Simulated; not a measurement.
**Equation of state of rubidium, bcc**

Theory: DFT, BLYP, plane waves (420 eV) with PAW, scalar-relativistic. The PAW files were generated under PBE, with cores re-solved for the functional.

The cell is scaled uniformly from the relaxed one, with fractional coordinates and shape fixed. Energies are extrapolated to zero smearing, pressures are those at the given smearing. Magnetic state: spin not included.

| V (Å³/atom) | E − E₀ (meV/atom) | P (GPa) |
| --- | --- | --- |
| 83.968 | 11.4 | 0.38 |
| 87.785 | 4.5 | 0.22 |
| 91.602 | 0.9 | 0.10 |
| 95.418 | 0.0 | 0.00 |
| 99.235 | 1.4 | -0.09 |
| 103.052 | 4.5 | -0.15 |
| 106.869 | 9.1 | -0.21 |

Task: Fit a third-order Birch-Murnaghan equation.

Result: V₀ = 94.89 Å³/atom, B₀ = 2.4 GPa, B₀′ = 4.1.

Time and hardware: 7 timed runs behind this (BLYP equation of state) took 3.7 to 5.4 s of wall time each (median 4.2 s), on one thread (processor not recorded). The program was a development build.
